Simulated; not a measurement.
# Two self-consistent states of MgMnGe

An SCF can end in more than one state. Here MgMnGe, a thin film with vacuum on both sides, is run from each state found earlier: which lies lowest, and what else changes?

Method: DFT, r2SCAN, with U = 5.96 eV and J = 0.94 eV on Mn d, plane waves, PAW.

## 1. Geometry

Cell: a = 3.860 Å, b = 6.517 Å, c = 12.214 Å, α = 90.00°, β = 90.00°, γ = 89.22°. Nearest neighbours (Å): Mn1: 3 Ge at 2.56 to 2.67, 2 Mg at 2.76 to 2.77, 1 Mn at 2.84; Mn2: 1 Ge at 2.25; Ge3: 3 Mg at 2.46 to 2.66, 3 Mn at 2.56 to 2.72; Ge4: 1 Mn at 2.25; Mg5: 3 Ge at 2.66 to 2.91, 3 Mn at 2.76 to 3.03; Mg6: 3 Ge at 2.46 to 2.90, 3 Mn at 2.77 to 2.97.

Its coordinates follow in the input file.

The states: A, Mn1 up, Mn2 down (collinear spin); B, Mn1 up, Mn2 up (collinear spin). Each run reads its own saved solution as saved_state.

## 2. State A: the run

The input, input.yaml:

```yaml
crystal:
  lattice:
    - [3.860401, 0.0, 0.0]
    - [0.088575, -6.51687, 0.0]
    - [0.0, 0.0, 12.213896]
  atoms:
    - { symbol: Mn, position: [0.762803, 0.50231, 0.259811], spin: 4.5 }
    - { symbol: Mn, position: [0.316552, 0.492376, 0.075096], spin: -4.5 }
    - { symbol: Ge, position: [0.243108, 0.766112, 0.241431] }
    - { symbol: Ge, position: [0.748671, 0.25764, 0.08425] }
    - { symbol: Mg, position: [0.217513, 0.173731, 0.246115] }
    - { symbol: Mg, position: [0.776338, 0.815126, 0.106155] }
kpoints:
  mp_grid: { grid: [5, 3, 1], shift: [0.5, 0.0, 0.0] }
magnetization:
  spin_polarized: true
scf:
  occupations: { method: gaussian, width: 0.0902 }
  lower_state_search: "off"
  max_iter: 200
hamiltonian:
  pseudopotentials: { kind: paw }
  xc: r2scan
  hubbard:
    projectors: all-electron-ortho-atomic
    sites: [{ species: Mn, l: d, u: 5.96, j: 0.94 }]
basis:
  ecutwfc: 500
  fft_grid_basis: typed
output:
  forces: true
  stress: true
  eigenvalues: true
  populations: true
  elf: true
  write_potential: true
  volumetric_format: npy
  dos:
    e_range: [-12, 8]
    de: 0.05
    projected: { site_lists: { Ge: [Ge], Mg: [Mg], Mn: [Mn] } }
    method: { smearing: { sigma: 0.1, scheme: gaussian } }
checkpoint:
  read: saved_state
```

The log of the run, cut to the lines that bear on the results:

```text
Warning: RAYON_NUM_THREADS=1 ignored (pool sized by the plan → 1); use --threads N
Mn: projections on atomic orbitals take those of the free atom [Ne] 3s2 3p6 3d5 4s2, of charge +0.00 (hamiltonian.pseudopotentials.projection_atoms); the dataset's partial waves leave at most 9.0e-7 of an orbital's norm unspanned inside its sphere
Ge: projections on atomic orbitals take those of the free atom [Ar] 3d10 4s2 4p2, of charge +0.00 (hamiltonian.pseudopotentials.projection_atoms); the dataset's partial waves leave at most 1.2e-6 of an orbital's norm unspanned inside its sphere
Mg: projections on atomic orbitals take those of the free atom [He] 2s2 2p6 3s2, of charge +0.00 (hamiltonian.pseudopotentials.projection_atoms); the dataset's partial waves leave at most 2.0e-8 of an orbital's norm unspanned inside its sphere
[...]
Pseudopotentials: kind: paw
Pseudopotential: Mn, paw, valence charge 15, recommended cutoff 500 eV (meta_gga), Mn.paw
Pseudopotential: Ge, paw, valence charge 14, recommended cutoff 500 eV (meta_gga), Ge.paw
Pseudopotential: Mg, paw, valence charge 10, recommended cutoff 500 eV (meta_gga), Mg.paw
Functional definition: r2SCAN
[...]
Crystal: 6 atoms, lattice volume = 307.274 Å³
Basis set: ecut = 500 eV, 7761 PW (Γ), exchange–correlation on 120×192×360 points (64 copies of the dense FFT grid, shifted against one another)
Bands: 53, of which v1, the nominal top of the filled ones, is band 39 counted from 1 (38 counted from 0)
Symmetry: 1 space group operations
Space group: P1 (ITA 1), of the structure as read, at distance tolerance 6.7e-5 Å
[...]
WARN: The output density's exchange-correlation potential varies sharply where the density is thin. Do not read a vacuum level from v_tot or v_xc, or from such a field of the output density. On a cell that repeats whose density bears no net charge and no dipole along the vacuum's axis use [...]
Spin contamination: 4.9261 ħ² per cell (⟨S²⟩ above its minimum at these occupations)
Per-site moments (μB) at R_I (Å): [(4.4549342562032015, 1.0541825522128383), (-4.093790037389963, 0.9284838185532185), (-0.04903273828635856, 1.0157249790836103), (0.08925503555514473, 0.9284838185532185), (0.019044403785916163, 1.096324249376428), (-0.0038961609701881838, 1.0157249790836103)]
Free energy (F): -20261.384105 eV
[...]
E sigma→0 (E₀):  -20261.379428 eV
Entropy (-TS):   -0.009353 eV (-1.559 meV/atom)
Fermi energy:    1.410065 eV
[...]
--- DFT+U+J on-site energies (Liechtenstein; fll double counting; per corrected site; eV) ---
  site 0 (l=d): U=5.9600  J=0.9400  Tr N=5.2073  E_int=56.834458  E_dc=56.146207  E_U=0.688251
  site 1 (l=d): U=5.9600  J=0.9400  Tr N=5.3042  E_int=59.946671  E_dc=58.992460  E_U=0.954212
--- Forces (eV/Å), atoms counted from 1 ---
  atom   1  Mn    -0.36297762    -0.43906004     1.01910110
  atom   2  Mn    -2.68272622    -1.25795083    -0.56710580
  atom   3  Ge     0.93580165     0.02702160     0.70304010
  atom   4  Ge     2.06772871     2.38370599    -0.09644051
  atom   5  Mg     0.46895798     0.96279250    -0.24104181
  atom   6  Mg    -0.42673821    -1.67652169    -0.81757518
[...]
--- Stress (GPa, compression-positive) ---
        5.088574       1.824177       1.111138
        1.824175       2.791447       0.368132
        1.111140       0.368129       1.499520
  P = ⅓ Tr σ = 3.1265 GPa (31.265 kbar)
--- Band table (eV; the first three rows and the last of 16) ---
[...]
Occupation matrices written to <dir>
--- Löwdin populations: 6 sites ---
  site symbol       q [e]    m [muB]
     0     Mn     14.0208     4.8540
     1     Mn     14.0704    -4.7022
     2     Ge     15.8215    -0.0932
     3     Ge     15.6267     0.2595
     4     Mg      8.8311     0.0121
     5     Mg      8.7463     0.0076
  spilling = 0.011324 (of n_electrons = 78.000000)
```

Run time: 88 s. Hardware: 1 thread of an x86-64 CPU, shared host; peak memory 1.3 GiB.

## 3. What state A looks like

Counts of states in windows (eV from the Fermi level; Gaussian smearing of 0.1 eV), total and projected:

| from | to | total | up | down | Ge p | Mg s | Mn s | Mn d |
| --- | --- | --- | --- | --- | --- | --- | --- | --- |
| -8.0 | -7.0 | 8.05 | 4.31 | 3.72 | 0.18 | 0.08 | 0.06 | 7.59 |
| -7.0 | -6.0 | 1.96 | 0.68 | 1.28 | 0.07 | 0.05 | 0.04 | 1.48 |
| -6.0 | -5.0 | 0.00 | 0.00 | 0.00 | 0.00 | 0.00 | 0.00 | 0.00 |
| -5.0 | -4.0 | 2.06 | 1.14 | 0.92 | 1.07 | 0.31 | 0.32 | 0.12 |
| -4.0 | -3.0 | 2.38 | 1.12 | 1.26 | 1.25 | 0.34 | 0.30 | 0.15 |
| -3.0 | -2.0 | 2.52 | 1.34 | 1.18 | 1.66 | 0.22 | 0.23 | 0.15 |
| -2.0 | -1.0 | 3.25 | 1.70 | 1.55 | 2.44 | 0.14 | 0.11 | 0.24 |
| -1.0 | 0.0 | 1.75 | 0.88 | 0.87 | 1.08 | 0.14 | 0.05 | 0.19 |
| 0.0 | 1.0 | 3.23 | 1.63 | 1.60 | 1.07 | 0.48 | 0.31 | 0.54 |
| 1.0 | 2.0 | 2.19 | 0.98 | 1.22 | 0.41 | 0.33 | 0.22 | 0.61 |
| 2.0 | 3.0 | 4.78 | 2.34 | 2.44 | 0.47 | 0.27 | 0.53 | 2.20 |
| 3.0 | 4.0 | 6.61 | 3.37 | 3.25 | 0.47 | 0.25 | 0.26 | 3.69 |
| 4.0 | 5.0 | 5.90 | 2.99 | 2.91 | 0.32 | 0.25 | 0.21 | 1.16 |

Gathered by element (positive charge: electrons given up): Löwdin charges also hold the electrons that the projection spills.

| element | atoms | Löwdin charge (e) | sphere moment, size (μB) |
| --- | --- | --- | --- |
| Mn | 2 | +0.93 to +0.98 | 4.09 to 4.46 |
| Ge | 2 | -1.82 to -1.63 | 0.05 to 0.09 |
| Mg | 2 | +1.17 to +1.25 | 0.00 to 0.02 |

The Löwdin projection spills 1.1 % of the electrons and depends on the orbitals chosen; where it disagrees with Bader's partition, neither is an observable.

Eigenvalues of the corrected shells' occupation matrices:

| atom | shell | spin | eigenvalues |
| --- | --- | --- | --- |
| Mn1 | d | up | 0.98 0.99 0.99 0.99 1.00 |
| Mn1 | d | down | 0.03 0.04 0.04 0.06 0.08 |
| Mn2 | d | up | 0.03 0.04 0.06 0.06 0.18 |
| Mn2 | d | down | 0.97 0.99 0.99 0.99 0.99 |

The main site moments: Mn1 up, Mn2 down.

## 4. State B: the run

input.yaml: that of step 2 with these lines changed.

```diff
@@ -7,7 +7,7 @@
     - { symbol: Mn, position: [0.762803, 0.50231, 0.259811], spin: 4.5 }
-    - { symbol: Mn, position: [0.316552, 0.492376, 0.075096], spin: -4.5 }
-    - { symbol: Ge, position: [0.243108, 0.766112, 0.241431] }
-    - { symbol: Ge, position: [0.748671, 0.25764, 0.08425] }
-    - { symbol: Mg, position: [0.217513, 0.173731, 0.246115] }
-    - { symbol: Mg, position: [0.776338, 0.815126, 0.106155] }
+    - { symbol: Mn, position: [0.316552, 0.492376, 0.075096], spin: 4.5 }
+    - { symbol: Ge, position: [0.243108, 0.766112, 0.241431], spin: 0.0 }
+    - { symbol: Ge, position: [0.748671, 0.25764, 0.08425], spin: 0.0 }
+    - { symbol: Mg, position: [0.217513, 0.173731, 0.246115], spin: 0.0 }
+    - { symbol: Mg, position: [0.776338, 0.815126, 0.106155], spin: 0.0 }
 kpoints:
@@ -33,2 +33,3 @@
   eigenvalues: true
+  bader: true
   populations: true
```

The log of the run, cut to the lines that bear on the results:

```text
Warning: RAYON_NUM_THREADS=1 ignored (pool sized by the plan → 1); use --threads N
Mn: projections on atomic orbitals take those of the free atom [Ne] 3s2 3p6 3d5 4s2, of charge +0.00 (hamiltonian.pseudopotentials.projection_atoms); the dataset's partial waves leave at most 9.0e-7 of an orbital's norm unspanned inside its sphere
Ge: projections on atomic orbitals take those of the free atom [Ar] 3d10 4s2 4p2, of charge +0.00 (hamiltonian.pseudopotentials.projection_atoms); the dataset's partial waves leave at most 1.2e-6 of an orbital's norm unspanned inside its sphere
Mg: projections on atomic orbitals take those of the free atom [He] 2s2 2p6 3s2, of charge +0.00 (hamiltonian.pseudopotentials.projection_atoms); the dataset's partial waves leave at most 2.0e-8 of an orbital's norm unspanned inside its sphere
[...]
[... 3 set-up lines as earlier in the session ...]
[...]
WARN: The output density's exchange-correlation potential varies sharply where the density is thin. Do not read a vacuum level from v_tot or v_xc, or from such a field of the output density. On a cell that repeats whose density bears no net charge and no dipole along the vacuum's axis use [...]
  atom   4  Ge     2.07783332     2.18444129     0.16287559
  atom   5  Mg     0.48992888     0.85886505    -0.27759619
  atom   6  Mg    -0.45886463    -1.62651034    -0.90539094
[...]
--- Stress (GPa, compression-positive) ---
        5.634759       1.825054       1.219085
        1.825054       2.456509       0.648548
        1.219085       0.648545       1.568029
  P = ⅓ Tr σ = 3.2198 GPa (32.198 kbar)
--- Band table (eV; the first three rows and the last of 16) ---
[...]
Occupation matrices written to <dir>
--- Löwdin populations: 6 sites ---
  site symbol       q [e]    m [muB]
     0     Mn     14.0384     4.9184
     1     Mn     14.0425     4.8206
     2     Ge     15.8163    -0.1404
     3     Ge     15.6333    -0.2647
     4     Mg      8.8109     0.0681
     5     Mg      8.7409     0.0667
  spilling = 0.011766 (of n_electrons = 78.000000)
--- Bader charges: 6 sites ---
  site symbol  charge [e]  shift [e]    m [muB]
     0     Mn      0.2113     0.0005     5.0419
     1     Mn      0.3025     0.0001     4.9059
     2     Ge     -1.8579     0.0001    -0.0977
     3     Ge     -1.5403     0.0001    -0.2115
     4     Mg      1.4233     0.0002     0.0530
     5     Mg      1.4612     0.0004     0.0465
  estimated error of the sums over rays = 4.8e-4 e
```

It took 3.1 min on 1 thread of an x86-64 CPU, shared host; peak memory 1.2 GiB.

## 5. State B: levels and charges

States per cell by energy window, from dos.tsv and pdos.tsv (Gaussian smearing of 0.1 eV; eV from the Fermi level):

| from | to | total | up | down | Ge s | Ge p | Mg s | Mn s | Mn d |
| --- | --- | --- | --- | --- | --- | --- | --- | --- | --- |
| -8.0 | -7.0 | 7.44 | 7.44 | 0.00 | 0.06 | 0.16 | 0.06 | 0.07 | 7.04 |
| -7.0 | -6.0 | 2.33 | 2.33 | 0.00 | 0.27 | 0.05 | 0.05 | 0.03 | 1.92 |
| -6.0 | -5.0 | 0.00 | 0.00 | 0.00 | 0.00 | 0.00 | 0.00 | 0.00 | 0.00 |
| -5.0 | -4.0 | 1.94 | 0.88 | 1.06 | 0.14 | 1.05 | 0.34 | 0.24 | 0.11 |
| -4.0 | -3.0 | 2.65 | 1.40 | 1.25 | 0.28 | 1.35 | 0.34 | 0.40 | 0.16 |
| -3.0 | -2.0 | 2.17 | 0.88 | 1.28 | 0.09 | 1.47 | 0.15 | 0.20 | 0.12 |
| -2.0 | -1.0 | 3.57 | 1.56 | 2.01 | 0.08 | 2.58 | 0.20 | 0.13 | 0.27 |
| -1.0 | 0.0 | 1.66 | 1.13 | 0.53 | 0.05 | 1.06 | 0.11 | 0.06 | 0.13 |
| 0.0 | 1.0 | 2.58 | 0.91 | 1.68 | 0.04 | 0.84 | 0.46 | 0.20 | 0.45 |
| 1.0 | 2.0 | 3.05 | 1.49 | 1.56 | 0.05 | 0.76 | 0.35 | 0.31 | 0.77 |
| 2.0 | 3.0 | 3.77 | 1.00 | 2.78 | 0.06 | 0.35 | 0.30 | 0.40 | 1.79 |
| 3.0 | 4.0 | 7.14 | 1.81 | 5.33 | 0.08 | 0.41 | 0.21 | 0.38 | 3.81 |

Gathered by element (positive charge: electrons given up): Löwdin charges also hold the electrons that the projection spills.

| element | atoms | Bader charge (e) | Bader volume (Å³) | Löwdin charge (e) | Bader moment, size (μB) |
| --- | --- | --- | --- | --- | --- |
| Mn | 2 | +0.21 to +0.30 | 25.9 to 28.1 | +0.96 | 4.91 to 5.04 |
| Ge | 2 | -1.86 to -1.54 | 40.4 to 41.7 | -1.82 to -1.63 | 0.10 to 0.21 |
| Mg | 2 | +1.42 to +1.46 | 10.2 to 11.6 | +1.19 to +1.26 | 0.05 |

The Löwdin projection spills 1.2 % of the electrons and depends on the orbitals chosen; where it disagrees with Bader's partition, neither is an observable.

Eigenvalues of the corrected shells' occupation matrices:

| atom | shell | spin | eigenvalues |
| --- | --- | --- | --- |
| Mn1 | d | up | 0.98 0.99 1.00 1.00 1.00 |
| Mn1 | d | down | 0.03 0.03 0.04 0.06 0.09 |
| Mn2 | d | up | 0.97 0.99 0.99 0.99 1.00 |
| Mn2 | d | down | 0.03 0.03 0.05 0.07 0.13 |

The main site moments: Mn1 up, Mn2 up.

## 6. Results

| state | free energy (meV/atom) | largest site moment (μB) | size of the net moment (μB/cell) | gap (eV) | pressure (GPa) | largest force (eV/Å) | SCF cycles |
| --- | --- | --- | --- | --- | --- | --- | --- |
| A | 22.4 | 4.46 | 0.40 | metal | 3.1 | 3.16 | 11 |
| B | 0.0 | 4.46 | 9.74 | metal | 3.2 | 3.18 | 10 |

**Reading.** State B wins by 22.4 meV per atom over A. The atoms are far from rest (forces to 3.2 eV/Å), so order and character hold for this geometry alone. Every run converged, so convergence alone does not show that a state is the lowest.

Keep in mind: the exchange-correlation potential is rough where the density is thin; the k mesh is coarse for a cell without a gap; stress is the mean over slab and vacuum.
